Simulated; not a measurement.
Method: DFT PBE, scalar-relativistic, plane waves, PAW. All cells share a 420 eV cutoff and Γ-centred k meshes spaced about 0.3 Å⁻¹ or finer (0.25 for metals, 2π included). No spin polarisation in the final relaxations.

All energies are static (0 K, no zero-point motion). All come from trial cells, and lower structures may exist.

Problem. Which of these relaxed structures of ZrTa3N4 is the lowest in energy?
A.

```xyz
8
Lattice="2.9874 0.0000 0.0000 -1.4937 2.5871 0.0000 0.0000 0.0000 11.6370" Properties=species:S:1:pos:R:3 pbc="T T T"
Zr    0.0000    0.0000    0.0000
Ta    0.0000    0.0000    5.8185
Ta    0.0000    0.0000    8.7057
Ta    0.0000    0.0000    2.9314
N     0.0000    1.7248    7.2521
N     0.0000    1.7248    4.3849
N     0.0000    1.7248   10.0790
N     0.0000    1.7248    1.5580
```

B.

```xyz
8
Lattice="1.5805 0.9125 10.2378 -1.5805 0.9125 10.2378 0.0000 -1.8250 10.2378" Properties=species:S:1:pos:R:3 pbc="T T T"
Zr    0.0000    0.0000    0.0000
Ta    0.0000    0.0000   23.0833
Ta    0.0000    0.0000   15.3567
Ta    0.0000    0.0000    7.6301
N     0.0000    0.0000   11.6264
N     0.0000    0.0000    3.8801
N     0.0000    0.0000   19.0870
N     0.0000    0.0000   26.8333
```

C.

```xyz
8
Lattice="5.9885 0.0000 0.0000 -2.9942 5.1862 0.0000 0.0000 0.0000 2.9007" Properties=species:S:1:pos:R:3 pbc="T T T"
Zr    0.0000    0.0000    0.0000
Ta    0.0000    5.1709    0.0000
Ta   -1.4839    2.6007    0.0000
Ta    1.4839    2.6007    0.0000
N    -1.4433    4.2907    1.4504
N     1.4433    4.2907    1.4504
N     2.9942    1.7287    1.4504
N     0.0000    1.7909    1.4504
```

D.

```xyz
8
Lattice="2.9772 0.0000 0.0000 -1.4886 2.5784 0.0000 0.0000 0.0000 11.7495" Properties=species:S:1:pos:R:3 pbc="T T T"
Zr    0.0000    0.0000    0.0000
Ta    0.0000    0.0000    5.8748
Ta    0.0000    0.0000    8.7869
Ta    0.0000    0.0000    2.9627
N     1.4886    0.8595    7.3468
N     0.0000    1.7189    4.4028
N     1.4886    0.8595   10.1589
N     0.0000    1.7189    1.5906
```

Solution. A. It has Zr and Ta ordered on tungsten carbide sites, space group P-6m2 (No. 187); the next, C, with Zr and Ta ordered on tungsten carbide sites, space group P-6m2 (No. 187), lies 19 meV/atom higher. Counting N atoms around Ta and Zr (those within 1.25 times the shortest such distance or 1.15 times the sum of covalent radii), the lowest and the next both have Zr 6, Ta 6.

Spin–orbit coupling, which can matter for Ta, is left out. Cells relaxed within their symmetry can be saddle points. Some structure types and database cells were kept out of the candidates from the start, so a known form may be missing.

Run times: 8 of the runs behind this (PBE cell relaxation; inputs of 8 atoms) took 15 s to 5 min of wall time each (median 44 s), on one thread of Intel Xeon Platinum 8259CL (Skylake/Cascade Lake). Launch command: `dft run input.yaml --threads 1 --pin off --max-ram 2560MiB --backend cpu --events-out ev --progress --plain --runs-dir out`. The hosts were shared, and the program was a development build.
